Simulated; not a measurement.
**Two states of VF₃**

```
CELL_PARAMETERS angstrom
5.08514 0.00000 0.00000
2.48657 -4.34549 0.00000
0.00000 0.00000 20.18632
ATOMIC_POSITIONS crystal
V 0.96697 0.95183 0.42108
V 0.31068 0.29267 0.52789
F 0.39680 0.95372 0.57892
F 0.98539 0.57515 0.57587
F 0.59106 0.35386 0.57235
F 0.25366 0.61720 0.46804
F 0.64142 0.00912 0.47068
F 0.03134 0.22889 0.47022
```

Single point with PBE, with U_eff = 6.24 eV on V d (all-electron-ortho-atomic projectors), dipole correction along c with an applied field of -0.036 V/Å. Cutoff 420 eV, PAW datasets, 4×4×1 Γ-centred k mesh, fermi-dirac filling (width 0.0547 eV).

State A: V1 up, V2 up (collinear spin). State B: V1 up, V2 down (collinear spin).

Question: Which state is lower, and how do they differ?

Answer: They are level within 1 meV an atom.

| state | free energy (meV/atom) | largest moment in a small sphere (μB) | net moment (μB/cell) | gap on mesh (eV) | pressure (GPa) | largest force (eV/Å) |
| --- | --- | --- | --- | --- | --- | --- |
| A | 0.7 | 1.96 | 4.00 | 0.20 | 1.5 | 7.50 |
| B | 0.0 | 1.96 | 2.04 | 0.22 | 1.4 | 7.52 |

Origin: a slab in vacuum, so it need not be a known compound. Caveats: the exchange-correlation potential is rough where the density is thin; another magnetic order, which this cell may not hold, can open a gap; the k mesh is coarse if the cell is a metal; atoms or cell far from equilibrium; the gap is not wide against the smearing; stress is the mean over slab and vacuum.

Of two timed runs behind this (inputs of 8 atoms), the shorter took 3.5 min of wall time and the longer 3.6 min, on one thread (processor not recorded). The program was a development build.
